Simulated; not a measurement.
# F-GeGe-F chair monolayer in a perpendicular field, part 3 of 4

What dipole does a perpendicular field induce in the F-GeGe-F chair monolayer? A positive field points along +c.

Plane-wave DFT, PBE-D4, built-in PAW (set soft_1); PAW set soft_1 (the session's first sound run).

So far. Step 8 (Atoms held, field 0.3 V/Å): The dipole is 0.0892 e·Å.

## 9. Response, atoms held

This step: plane-wave DFT, PBE-D4, built-in PAW (set soft_1); response to a field along the normal, atoms held; PAW set soft_1.

The dipoles give the slope, and the difference of two potentials shows where the field is screened.

Numbers from this step:

```yaml
equivalent_conductor_thickness_p_eps_0ae: 3.433 Å
distance_between_the_outer_atoms: 4.134 Å
```

Dipole of the cell against applied field:

```
applied field (V/Å)  dipole of the cell (e·Å)
             -0.050                   -0.0149
              0.000                    7.5e-7
              0.050                    0.0149
              0.100                    0.0297
              0.200                    0.0595
              0.300                    0.0892
```

Local field over the applied field, running mean. From the potentials at -0.05 and 0.05 V/Å; running mean over 2.5 Å. Local field over applied field against z:

```
z (Å)  local field over applied field
 4.13                           1.000
 4.57                           1.000
 4.87                           1.000
 5.31                           1.000
 5.61                           1.000
 6.05                           0.998
 6.35                           0.995
 6.79                           0.984
 7.08                           0.965
 7.53                           0.909
 7.82                           0.856
 8.26                           0.765
 8.56                           0.700
 9.00                           0.600
 9.44                           0.480
 9.74                           0.394
10.18                           0.292
10.48                           0.251
10.92                           0.235
11.21                           0.235
11.66                           0.251
11.95                           0.292
12.39                           0.394
12.69                           0.480
13.13                           0.600
13.58                           0.700
13.87                           0.765
14.31                           0.856
14.61                           0.909
15.05                           0.965
15.35                           0.984
15.79                           0.995
16.08                           0.998
16.53                           1.000
16.82                           1.000
17.26                           1.000
17.56                           1.000
18.00                           1.000
```

Electrons, planar mean, per unit field. Induced electron density against z:

z (Å), induced electron density (e/Å³ per V/Å) and a bar from the least value:
```
     4.13    0.00000 ###############
     4.57    0.00000 ###############
     4.87    0.00000 ###############
     5.31    0.00000 ###############
     5.61    0.00000 ###############
     6.05    0.00001 ###############
     6.35    0.00001 ###############
     6.79    0.00005 ###############
     7.08    0.00012 ################
     7.53    0.00042 #################
     7.82    0.00090 ###################
     8.26    0.00227 #########################
     8.56    0.00279 ###########################
     9.00    0.00047 #################
     9.44    0.00073 ##################
     9.74   -0.00007 ###############
    10.18    0.00205 ########################
    10.48    0.00344 ##############################
    10.92    0.00094 ###################
    11.21   -0.00094 ###########
    11.66   -0.00344 
    11.95   -0.00205 ######
    12.39    0.00007 ###############
    12.69   -0.00073 ############
    13.13   -0.00047 #############
    13.58   -0.00279 ###
    13.87   -0.00227 #####
    14.31   -0.00090 ###########
    14.61   -0.00042 #############
    15.05   -0.00012 ##############
    15.35   -0.00005 ###############
    15.79   -0.00001 ###############
    16.08   -0.00001 ###############
    16.53    0.00000 ###############
    16.82    0.00000 ###############
    17.26    0.00000 ###############
    17.56    0.00000 ###############
    18.00    0.00000 ###############
```

By hand: between -0.05 and 0.05 V/Å the dipole changes by 0.02973 e·Å, a slope of 0.2973 e·Å²/V. A perfect conductor of thickness t has p = ε₀AEt, so t = 180.95 × 0.2973 / 15.670 = 3.43 Å (e/ε₀ = 180.95 V·Å, A in Å²).

The induced dipole is that of a conductor 3.43 Å thick.

## 10. Same geometry, cutoff 420 eV, functional LDA

This step: plane-wave DFT, LDA, built-in PAW (set soft_1); PAW set soft_1.

The geometry is kept and the functional is LDA; other changes against the main runs: SCF threshold 1.0e-10 → 1.0e-09 eV, k-mesh 12×12×1 → 6×6×1 and no dispersion term, which doesn't act on the electrons.

Input file input.yaml:

```yaml
crystal:
  lattice:
    - [4.2537901533, 0.0, 0.0]
    - [-2.1268950766, 3.6838903351, 0.0]
    - [0.0, 0.0, 22.1337875662]
  atoms:
    - { symbol: F, position: [0.6666666667, 0.3333333333, 0.4066181612] }
    - { symbol: Ge, position: [0.6666666667, 0.3333333333, 0.4865896721] }
    - { symbol: Ge, position: [0.3333333333, 0.6666666667, 0.5134103279] }
    - { symbol: F, position: [0.3333333333, 0.6666666667, 0.5933818388] }
kpoints:
  mp_grid: { grid: [6, 6, 1] }
hamiltonian:
  xc: lda
  pseudopotentials: { kind: paw, paw: { folder: soft_1 }, xc_functional: pbe }
scf:
  occupations: { method: fermi_dirac, width: 0.05 }
  convergence: { dr2_threshold: 1.0e-09 }
efield:
  axis: 3
  dipole_correction: true
  ramp_position: 0.9218
  ramp_width: 0.1563
  amplitude: 0.1
output:
  write_potential: true
  write_density: true
  volumetric_format: npy
```

On the command line:

```bash
> dft run input.yaml --threads 4 --pin off --max-ram 6144MiB --backend cpu --events-out ev --progress --plain --runs-dir out
```

Numbers of over 12 decimals in the logs are rounded to 6 here.

Log:

```text
[...]
Crystal: 4 atoms, lattice volume = 346.847 Å³
Basis set: ecut = 420 eV, 6727 PW (Γ)
Bands: 26, of which v1, the nominal top of the filled ones, is band 21 counted from 1 (20 counted from 0)
Symmetry: 6 space group operations
k-points: 7 of 36 (time reversal used)
[...]
SCF iter   1: F=—  HF=-10019.741181 eV  |F-HF|=—  |Δ(HF+E_count)|=         —  Δρ=3.79e-2  dr2=4.95e0  ethr=3.10e-3  p=0.039 e·Å  D=2.04e-2 V/Å  ΔV_dip=-0.45 eV  dr2_dipole=2.25e-4  V_vac-E_F(+/−)=7.18/5.82 eV  ⟨swp⟩=7.6  Hψ=916  notcnv=0
[...]
SCF iter  11: F=-10018.299341 eV  HF=-10018.299341 eV  |F-HF|=5.53e-10  |Δ(HF+E_count)|=   4.95e-9  Δρ=7.37e-8  dr2=5.97e-12  ethr=2.38e-12  p=0.030 e·Å  D=1.55e-2 V/Å  ΔV_dip=-0.34 eV  dr2_dipole=2.63e-14  V_vac-E_F(+/−)=8.00/6.54 eV  ⟨swp⟩=1.1  Hψ=450  notcnv=0
SCF 1 converged in 11 iterations: F = -10018.299341 eV  dr2 = 5.97e-12
[...]
SCF converged after 11 iterations
Free energy (F): -10018.299341 eV
[...]
Internal energy: -10018.295251 eV  (E = F + TS)
E sigma→0 (E₀):  -10018.297296 eV
Entropy (-TS):   -0.004090 eV (-1.023 meV/atom)
Fermi energy:    -4.744114 eV
Dipole field:    D = 0.015533 V/Å  (p = 0.029774 e·Å, saw-weighted, corrected)
Work function:   not extracted (applied field tilts the vacuum); planar V_es + V_field profile in the machine report
[...]
--- Band table (eV; the first three rows and the last of 7) ---
  k-point 0: bands = [... 17 lower, -8.6197, -8.6197, -4.9775, -4.7454, -4.7454, -2.9005, -0.8177, -0.8177, ... 1 higher]
  k-point 1: bands = [... 17 lower, -8.6230, -8.6010, -6.7536, -5.1092, -3.2538, -2.5334, -0.6434, 0.1062, ... 1 higher]
  k-point 2: bands = [... 17 lower, -8.6345, -8.5480, -7.8058, -5.6049, -3.1327, -1.9281, 1.0996, 1.6085, ... 1 higher]
  k-point 6: bands = [... 17 lower, -8.7390, -8.3116, -8.2556, -6.7796, -0.3653, -0.3568, 0.6346, 0.6445, ... 1 higher]
```

Wall time 2.7 s (4 threads of Arm Neoverse V1, shared host); peak memory 0.51 GiB; 9.6 s of CPU time.

This step gave:

| Quantity | Value |
| --- | --- |
| energy at zero smearing | -10018.2973 eV |
| dipole along the normal | 0.02977 e·Å |

The dipole is 0.0298 e·Å.

## 11. Same geometry, cutoff 420 eV, functional LDA (run 2)

The same run in the opposite field.

Changes to input.yaml since step 10:

```diff
@@ -23,3 +23,3 @@
   ramp_width: 0.1563
-  amplitude: 0.1
+  amplitude: -0.1
 output:
```

Log:

```text
[...]
Crystal: 4 atoms, lattice volume = 346.847 Å³
Basis set: ecut = 420 eV, 6727 PW (Γ)
Bands: 26, of which v1, the nominal top of the filled ones, is band 21 counted from 1 (20 counted from 0)
Symmetry: 6 space group operations
k-points: 7 of 36 (time reversal used)
[...]
k-point 0: bands = [... 17 lower, -8.6199, -8.6199, -4.9777, -4.7456, -4.7456, -2.9007, -0.8178, -0.8178, ... 1 higher]
  k-point 1: bands = [... 17 lower, -8.6232, -8.6012, -6.7538, -5.1094, -3.2539, -2.5336, -0.6436, 0.1061, ... 1 higher]
  k-point 2: bands = [... 17 lower, -8.6346, -8.5482, -7.8060, -5.6051, -3.1329, -1.9283, 1.0994, 1.6083, ... 1 higher]
  k-point 6: bands = [... 17 lower, -8.7392, -8.3118, -8.2558, -6.7798, -0.3655, -0.3570, 0.6345, 0.6443, ... 1 higher]
[key lines of the parts left out:]
SCF converged after 11 iterations
Free energy (F): -10018.299341 eV
Fermi energy:    -4.744301 eV
Dipole field:    D = -0.015533 V/Å  (p = -0.029773 e·Å, saw-weighted, corrected)
```

Wall time 2.9 s (4 threads); peak memory 0.51 GiB.

The dipole is -0.0298 e·Å.

## 12. Response at this level

This step: plane-wave DFT, LDA, built-in PAW (set soft_1); response to a field along the normal, atoms held; PAW set soft_1.

The two signs of the field give the slope at this level.

Numbers from this step:

| Item | Value |
| --- | --- |
| equivalent conductor thickness p/(ε₀AE) | 3.438 Å |

The induced dipole is that of a conductor 3.44 Å thick.

## 13. Same geometry, cutoff 420 eV, functional PBE

This step: plane-wave DFT, PBE, built-in PAW (set soft_1); PAW set soft_1.

The geometry is kept and the functional is PBE; other changes against the main runs: SCF threshold 1.0e-10 → 1.0e-09 eV, k-mesh 12×12×1 → 6×6×1 and no dispersion term, which doesn't act on the electrons.

Changes to input.yaml since step 11:

```diff
@@ -13,4 +13,4 @@
 hamiltonian:
-  xc: lda
-  pseudopotentials: { kind: paw, paw: { folder: soft_1 }, xc_functional: pbe }
+  xc: pbe
+  pseudopotentials: { kind: paw, paw: { folder: soft_1 } }
 scf:
@@ -23,3 +23,3 @@
   ramp_width: 0.1563
-  amplitude: -0.1
+  amplitude: 0.1
 output:
```

Log:

```text
[...]
Crystal: 4 atoms, lattice volume = 346.847 Å³
Basis set: ecut = 420 eV, 6727 PW (Γ)
Bands: 26, of which v1, the nominal top of the filled ones, is band 21 counted from 1 (20 counted from 0)
Symmetry: 6 space group operations
k-points: 7 of 36 (time reversal used)
[...]
k-point 0: bands = [... 17 lower, -8.3245, -8.3245, -4.5855, -4.4874, -4.4874, -2.4989, -0.5114, -0.5114, ... 1 higher]
  k-point 1: bands = [... 17 lower, -8.3277, -8.3052, -6.4504, -4.8510, -2.9116, -2.1328, -0.2923, 0.4180, ... 1 higher]
  k-point 2: bands = [... 17 lower, -8.3388, -8.2518, -7.5166, -5.3478, -2.7717, -1.5362, 1.5149, 1.9860, ... 1 higher]
  k-point 6: bands = [... 17 lower, -8.4393, -8.0199, -7.9636, -6.5105, 0.0195, 0.0289, 0.9953, 1.0052, ... 1 higher]
[key lines of the parts left out:]
SCF converged after 11 iterations
Free energy (F): -10206.595245 eV
Fermi energy:    -4.476828 eV
Dipole field:    D = 0.015526 V/Å  (p = 0.029760 e·Å, saw-weighted, corrected)
```

Run time: 3 s. Hardware: 4 threads; peak memory 0.53 GiB; 9.5 s of CPU time.

The dipole is 0.0298 e·Å.

## 14. Same geometry, cutoff 420 eV, functional PBE (run 2)

The same run in the opposite field.

Changes to input.yaml since step 13:

```diff
@@ -23,3 +23,3 @@
   ramp_width: 0.1563
-  amplitude: 0.1
+  amplitude: -0.1
 output:
```

Log:

```text
[...]
Crystal: 4 atoms, lattice volume = 346.847 Å³
Basis set: ecut = 420 eV, 6727 PW (Γ)
Bands: 26, of which v1, the nominal top of the filled ones, is band 21 counted from 1 (20 counted from 0)
Symmetry: 6 space group operations
k-points: 7 of 36 (time reversal used)
[...]
k-point 0: bands = [... 17 lower, -8.3246, -8.3246, -4.5857, -4.4876, -4.4876, -2.4991, -0.5116, -0.5116, ... 1 higher]
  k-point 1: bands = [... 17 lower, -8.3279, -8.3054, -6.4506, -4.8512, -2.9118, -2.1330, -0.2925, 0.4179, ... 1 higher]
  k-point 2: bands = [... 17 lower, -8.3390, -8.2520, -7.5168, -5.3479, -2.7719, -1.5364, 1.5147, 1.9859, ... 1 higher]
  k-point 6: bands = [... 17 lower, -8.4395, -8.0201, -7.9638, -6.5107, 0.0193, 0.0287, 0.9951, 1.0050, ... 1 higher]
[key lines of the parts left out:]
SCF converged after 11 iterations
Free energy (F): -10206.595245 eV
Fermi energy:    -4.477015 eV
Dipole field:    D = -0.015526 V/Å  (p = -0.029760 e·Å, saw-weighted, corrected)
```

Wall time 3.1 s (4 threads); peak memory 0.53 GiB.

The dipole is -0.0298 e·Å.

## 15. Response at this level

This step: plane-wave DFT, PBE, built-in PAW (set soft_1); response to a field along the normal, atoms held; PAW set soft_1.

The induced dipole is that of a conductor 3.44 Å thick.

## 16. Same geometry, cutoff 500 eV, functional r2SCAN

This step: plane-wave DFT, r2SCAN, built-in PAW (set soft_1); PAW set soft_1.

The geometry is kept and the functional is r2SCAN; other changes against the main runs: SCF threshold 1.0e-10 → 1.0e-09 eV, cutoff 420 → 500, k-mesh 12×12×1 → 6×6×1 and no dispersion term, which doesn't act on the electrons.

Changes to input.yaml since step 14:

```diff
@@ -13,3 +13,3 @@
 hamiltonian:
-  xc: pbe
+  xc: r2scan
   pseudopotentials: { kind: paw, paw: { folder: soft_1 } }
@@ -23,3 +23,3 @@
   ramp_width: 0.1563
-  amplitude: -0.1
+  amplitude: 0.1
 output:
```

Log:

```text
[...]
Crystal: 4 atoms, lattice volume = 346.847 Å³
Basis set: ecut = 500 eV, 8835 PW (Γ), exchange–correlation on 128×128×648 points (64 copies of the dense FFT grid, shifted against one another)
Bands: 26, of which v1, the nominal top of the filled ones, is band 21 counted from 1 (20 counted from 0)
Symmetry: 6 space group operations
k-points: 7 of 36 (time reversal used)
[...]
k-point 0: bands = [... 17 lower, -8.8489, -8.8489, -4.7758, -4.7758, -4.6604, -2.3475, -0.5240, -0.5240, ... 1 higher]
  k-point 1: bands = [... 17 lower, -8.8520, -8.8234, -6.7804, -5.1615, -2.9952, -1.9840, -0.2481, 0.4616, ... 1 higher]
  k-point 2: bands = [... 17 lower, -8.8625, -8.7576, -7.9621, -5.6915, -2.8345, -1.4040, 1.7581, 2.1932, ... 1 higher]
  k-point 6: bands = [... 17 lower, -8.9566, -8.5111, -8.4544, -6.9215, 0.1937, 0.2015, 1.1547, 1.1650, ... 1 higher]
[key lines of the parts left out:]
SCF converged after 11 iterations
Free energy (F): -10225.113247 eV
Fermi energy:    -4.695127 eV
Dipole field:    D = 0.015147 V/Å  (p = 0.029033 e·Å, saw-weighted, corrected)
```

It took 8.2 s on 4 threads; peak memory 1.1 GiB.

The dipole is 0.0290 e·Å.

## 17. Same geometry, cutoff 500 eV, functional r2SCAN (run 2)

The same run in the opposite field.

Changes to input.yaml since step 16:

```diff
@@ -23,3 +23,3 @@
   ramp_width: 0.1563
-  amplitude: 0.1
+  amplitude: -0.1
 output:
```

Log:

```text
[...]
Crystal: 4 atoms, lattice volume = 346.847 Å³
Basis set: ecut = 500 eV, 8835 PW (Γ), exchange–correlation on 128×128×648 points (64 copies of the dense FFT grid, shifted against one another)
Bands: 26, of which v1, the nominal top of the filled ones, is band 21 counted from 1 (20 counted from 0)
Symmetry: 6 space group operations
k-points: 7 of 36 (time reversal used)
[...]
k-point 0: bands = [... 17 lower, -8.8491, -8.8491, -4.7759, -4.7759, -4.6606, -2.3477, -0.5241, -0.5241, ... 1 higher]
  k-point 1: bands = [... 17 lower, -8.8522, -8.8236, -6.7806, -5.1617, -2.9954, -1.9842, -0.2483, 0.4615, ... 1 higher]
  k-point 2: bands = [... 17 lower, -8.8627, -8.7578, -7.9623, -5.6917, -2.8347, -1.4042, 1.7579, 2.1930, ... 1 higher]
  k-point 6: bands = [... 17 lower, -8.9568, -8.5113, -8.4546, -6.9217, 0.1935, 0.2013, 1.1545, 1.1648, ... 1 higher]
[key lines of the parts left out:]
SCF converged after 11 iterations
Free energy (F): -10225.113247 eV
Fermi energy:    -4.695314 eV
Dipole field:    D = -0.015147 V/Å  (p = -0.029033 e·Å, saw-weighted, corrected)
```

Run time: 8.3 s. Hardware: 4 threads; peak memory 1.1 GiB.

The dipole is -0.0290 e·Å.

## 18. Response at this level

This step: plane-wave DFT, r2SCAN, built-in PAW (set soft_1); response to a field along the normal, atoms held; PAW set soft_1.

The induced dipole is that of a conductor 3.35 Å thick.

## 19. Same geometry, cutoff 420 eV, functional HSE06

This step: plane-wave DFT, HSE06, built-in PAW (set soft_1); PAW set soft_1.

The geometry is kept and the functional is HSE06; other changes against the main runs: SCF threshold 1.0e-10 → 1.0e-09 eV, k-mesh 12×12×1 → 6×6×1 and no dispersion term, which doesn't act on the electrons.

Changes to input.yaml since step 17:

```diff
@@ -13,3 +13,3 @@
 hamiltonian:
-  xc: r2scan
+  xc: hse06
   pseudopotentials: { kind: paw, paw: { folder: soft_1 } }
@@ -23,3 +23,3 @@
   ramp_width: 0.1563
-  amplitude: -0.1
+  amplitude: 0.1
 output:
```

Log:

```text
[...]
Crystal: 4 atoms, lattice volume = 346.847 Å³
Basis set: ecut = 420 eV, 6727 PW (Γ)
Bands: 26, of which v1, the nominal top of the filled ones, is band 21 counted from 1 (20 counted from 0)
Symmetry: 6 space group operations
k-points: 7 of 36 (time reversal used)
[...]
k-point 0: bands = [... 17 lower, -10.0299, -10.0299, -5.1252, -5.1252, -4.5454, -2.1205]
  k-point 1: bands = [... 17 lower, -10.0350, -9.9620, -7.2260, -5.5270, -2.8555, -1.7622]
  k-point 2: bands = [... 17 lower, -10.0482, -9.8356, -8.7493, -6.1027, -2.6945, -1.1516]
  k-point 6: bands = [... 17 lower, -10.1441, -9.4904, -9.4584, -7.5033, 0.4777, 0.4862]
  guard bands above this table: 3 of the run's 26 bands. The solve was not asked for them (output.publish_guard_bands: true or output.eigenvalues: true publishes all)
[key lines of the parts left out:]
Free energy (F): -10207.740021 eV
Fermi energy:    -4.817887 eV
Dipole field:    D = 0.014955 V/Å  (p = 0.028666 e·Å, saw-weighted, corrected)
```

The job ended after 73 s (4 threads; peak memory 4 GiB).

The dipole is 0.0287 e·Å.

## 20. Same geometry, cutoff 420 eV, functional HSE06 (run 2)

The same run in the opposite field.

Changes to input.yaml since step 19:

```diff
@@ -23,3 +23,3 @@
   ramp_width: 0.1563
-  amplitude: 0.1
+  amplitude: -0.1
 output:
```

Log:

```text
[...]
Crystal: 4 atoms, lattice volume = 346.847 Å³
Basis set: ecut = 420 eV, 6727 PW (Γ)
Bands: 26, of which v1, the nominal top of the filled ones, is band 21 counted from 1 (20 counted from 0)
Symmetry: 6 space group operations
k-points: 7 of 36 (time reversal used)
[...]
--- Band table (eV; the first three rows and the last of 7) ---
  k-point 0: bands = [... 17 lower, -10.0301, -10.0301, -5.1254, -5.1254, -4.5457, -2.1207]
  k-point 1: bands = [... 17 lower, -10.0352, -9.9622, -7.2262, -5.5272, -2.8558, -1.7624]
  k-point 2: bands = [... 17 lower, -10.0483, -9.8358, -8.7495, -6.1029, -2.6947, -1.1518]
  k-point 6: bands = [... 17 lower, -10.1443, -9.4906, -9.4585, -7.5035, 0.4775, 0.4860]
[...]
[key lines of the parts left out:]
Free energy (F): -10207.740021 eV
Fermi energy:    -4.818111 eV
Dipole field:    D = -0.014955 V/Å  (p = -0.028665 e·Å, saw-weighted, corrected)
```

Wall time 70 s (4 threads); peak memory 4 GiB.

The dipole is -0.0287 e·Å.

## 21. Side by side

Times are for 4 threads of Arm Neoverse V1, shared host. Results by setting:

```
no.  functional     field  dipole along the normal (e·Å)   time  memory (GiB)
  1         lda   0.1 V/Å                        0.02977  2.7 s          0.51
  2         lda  -0.1 V/Å                       -0.02977  2.9 s          0.51
  3         pbe   0.1 V/Å                        0.02976    3 s          0.53
  4         pbe  -0.1 V/Å                       -0.02976  3.1 s          0.53
  5      r2scan   0.1 V/Å                        0.02903  8.2 s           1.1
  6      r2scan  -0.1 V/Å                       -0.02903  8.3 s           1.1
  7       hse06   0.1 V/Å                        0.02867   73 s           4.0
  8       hse06  -0.1 V/Å                       -0.02867   70 s           4.0
```

## 22. Response at this level

This step: plane-wave DFT, HSE06, built-in PAW (set soft_1); response to a field along the normal, atoms held; PAW set soft_1.

The induced dipole is that of a conductor 3.31 Å thick.

[end of part 3 of 4]

[Logs are printed without paths, hosts, clocks, repeated set-up lines and the standing remarks that a program may print on its own settings, such as how far it seeks lower states.]

[Hosts, paths, dates, database ids (printed as entryN), source tags and the programs' standing remarks are cut or masked in the printed files.]

[Maps of the electrostatic potential energy from the program leave out the sawtooth potential of an applied field or a dipole correction, so their vacuum need not be flat; planar profiles and work functions include it.]
